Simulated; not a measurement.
Input and command of a plane-wave DFT calculation:

```yaml
crystal:
  lattice:
    - [4.4032342041, 0.0, 0.0]
    - [-2.201617102, 3.8133126795, 0.0]
    - [0.0, 0.0, 7.0597827453]
  atoms:
    - { symbol: "Y", position: [0.3333333333, 0.6666666667, 0.36944] }
    - { symbol: "Y", position: [0.6666666667, 0.3333333333, 0.63056] }
    - { symbol: Pd, position: [0.3333333333, 0.6666666667, 0.76793] }
    - { symbol: Pd, position: [0.6666666667, 0.3333333333, 0.23207] }
    - { symbol: Pb, position: [0.0, 0.0, 0.0] }
basis:
  ecutwfc: 420
kpoints:
  mp_grid: { grid: [6, 6, 4] }
hamiltonian:
  xc: pbe
scf:
  occupations: { method: gaussian, width: 0.1 }
  lower_state_search: "off"
output:
  forces: true
  stress: true
  eigenvalues: true
relax:
  adjacent_minimum: "off"
  f_tol: 0.04
  max_steps: 70
  cell: { stress_tol: 0.4 }
```

```bash
dft run input.yaml --threads 1 --pin off --max-ram 2560MiB --backend cpu --events-out ev --progress --plain --runs-dir out
```

Processor: Arm Neoverse V2, 1 thread, on a host shared with other jobs.

How long does it run, and how much memory does it take?

About 70 s on 1 thread of Arm Neoverse V2, on a shared host, peak memory 0.45 GiB. It solves 44 bands at 24 k points (the mesh reduced by the symmetry that the task leaves, which can be less than the crystal's) with about 2413 plane waves (on the last cell), in 70 SCF iterations over 10 ionic steps.
